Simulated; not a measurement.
Settings compared: Cs2MnS2

Launch command:

```bash
dft run input.yaml --threads 1 --pin off --max-ram 2560MiB --backend cpu --events-out ev --progress --plain --runs-dir out
```

Input:

```yaml
crystal:
  lattice:
    - [0.0, 0.0, 6.51096]
    - [7.304414, 0.0, 0.0]
    - [3.652207, 6.657428, -3.25548]
  atoms:
    - { symbol: Mn, position: [0.25, 0.0, 0.0] }
    - { symbol: Mn, position: [0.75, 0.0, 0.0] }
    - { symbol: S, position: [0.8965, 0.2988, 0.793] }
    - { symbol: S, position: [0.1035, 0.7012, 0.207] }
    - { symbol: S, position: [0.6035, 0.0918, 0.207] }
    - { symbol: S, position: [0.3965, 0.9082, 0.793] }
    - { symbol: Cs, position: [0.1478, 0.1972, 0.2956] }
    - { symbol: Cs, position: [0.8522, 0.8028, 0.7044] }
    - { symbol: Cs, position: [0.3522, 0.4928, 0.7044] }
    - { symbol: Cs, position: [0.6478, 0.5072, 0.2956] }
  symmetry: { tolerance: 0.0003 }
kpoints:
  mp_grid: { grid: [3, 3, 3], shift: [0, 0, 0] }
magnetization:
  spin_polarized: false
scf:
  occupations: { method: fermi_dirac }
hamiltonian:
  pseudopotentials: { kind: paw }
  xc: lda
basis:
  ecutwfc: 420
output:
  forces: true
  stress: true
  eigenvalues: true
```

Origin of the cell: a known structure type with other elements, at an estimated volume, so it need not be a known compound.

The smearing width isn't typed, so it takes its default of 0.1 eV.

Output of this run (shortened):

```
SCF iter   1: F=—  HF=-33184.345437 eV  Δρ=6.43e-3  dr2=1.16e-1
SCF iter   2: F=—  HF=-33184.328303 eV  Δρ=5.62e-3  dr2=3.34e-2
SCF iter   3: F=—  HF=-33184.331125 eV  Δρ=7.37e-3  dr2=5.42e-2
SCF iter   4: F=—  HF=-33184.321080 eV  Δρ=2.84e-3  dr2=1.17e-2
SCF iter   5: F=—  HF=-33184.319272 eV  Δρ=1.08e-3  dr2=2.39e-3
SCF iter   6: F=—  HF=-33184.319236 eV  Δρ=1.18e-3  dr2=1.71e-3
SCF iter   7: F=—  HF=-33184.318973 eV  Δρ=2.39e-4  dr2=2.20e-4
SCF iter   8: F=—  HF=-33184.318959 eV  Δρ=6.35e-5  dr2=1.24e-5
SCF iter   9: F=—  HF=-33184.318870 eV  Δρ=2.24e-5  dr2=1.71e-6
SCF iter  10: F=-33184.318870 eV  HF=-33184.318870 eV  Δρ=3.95e-6  dr2=4.97e-8
SCF 1 converged in 10 iterations: F = -33184.318870 eV  dr2 = 4.97e-8
SCF converged after 10 iterations
Free energy (F): -33184.318870 eV
Harris-Foulkes:  -33184.318870 eV  (|F-HF|=1.87e-8)
Internal energy: -33183.800396 eV  (E = F + TS)
E sigma→0 (E₀):  -33184.059633 eV
Entropy (-TS):   -0.518474 eV (-51.847 meV/atom)
Fermi energy:    6.441210 eV
--- Per-component energies (eV) ---
  E_band       = -869.142524
  E_kinetic    = 1601.214011
  E_local      = -8293.280456  (includes V_loc(G=0)·N_el)
  E_nonlocal   = 748.126222
  E_hartree    = 3468.425976
  E_xc         = -1296.332385
  E_vxc        = -1140.563093  (∫ρ·V_xc dr)
  E_paw        = -24376.218027  (= ΣΔE_a)
  E_vpaw       = -721.498866  (= ΣTr[D̂ρ^β])
  E_aug_tail   = -0.000019  (compensation charges beyond the density's cutoff)
  E_ewald      = -5038.198640
  E_core_change = 2.462921  (= ΣΔE_core)
  E_smearing   = -0.518474  (= −TS)
  Σ components = -33184.318870   (vs F -33184.318870, Δ=0.00e0)
--- Forces (eV/Å), atoms counted from 1 ---
  atom   1  Mn     0.000000     0.000000     0.000000
  atom   2  Mn     0.000000     0.000000     0.000000
[… 3 lines left out …]
  atom   6  S      2.027248     2.003941     0.000000
  atom   7  Cs    -0.093737    -0.117038     0.000000
  atom   8  Cs     0.093737     0.117038     0.000000
  atom   9  Cs    -0.093737     0.117038     0.000000
  atom  10  Cs     0.093737    -0.117038     0.000000
  max |Σ_I F_I| component: 4.44e-16 eV/Å
--- Stress (GPa, compression-positive) ---
       -5.844504       0.000000       0.000000
        0.000000      -4.783532       0.000000
        0.000000       0.000000      -9.899586
  P = ⅓ Tr σ = -6.8425 GPa (-68.425 kbar)
```

The same input was run again with these changes:

1. `hamiltonian.xc` lda → revpbe; `scf.mixing.algorithm` default → msr1; `scf.mixing.beta` default → 0.3
2. `scf.initial_density.chi_scale` default → 0.0; `scf.eigensolver.kind` default → davidson; `basis.precision` default → f64; `kpoints.mp_grid.shift` [0, 0, 0] → [0.5, 0.5, 0.5]
3. `scf.occupations.width` default → 0.1
4. `scf.algorithm` default → density_mixing; `scf.mixing.algorithm` default → anderson; `scf.mixing.beta` default → 0.1; `scf.mixing.ndim` default → 2

```tsv
run	end	SCF iterations	P (GPa)	max force component (eV/Å)	moment (μB)	ΔE(σ→0) (meV/atom)
base	converged	10	-6.84	2.027	–	0
1	converged	11	-2.12	1.862	–	–
2	converged	14	-6.85	2.027	–	-0.01
3	converged	10	-6.84	2.027	–	0.00
4	converged	49	-6.84	2.027	–	0.00
```

Energies are compared only where functional, datasets, charge and starting cell are the same.

Caveats of the base run: no spin polarisation, so a magnetic state may lie lower; the k mesh is coarse if the cell is a metal.

Run 1: forces of this functional can be a tenth off on datasets made under PBE.
Run 2: the k mesh keeps only part of the crystal's symmetry.

Time of the base run: 12 s on 1 thread of Intel(R) Xeon(R) Platinum 8375C CPU @ 2.90GHz (Ice Lake), on a shared host, peak memory 0.61 GiB, from the program's own first density.
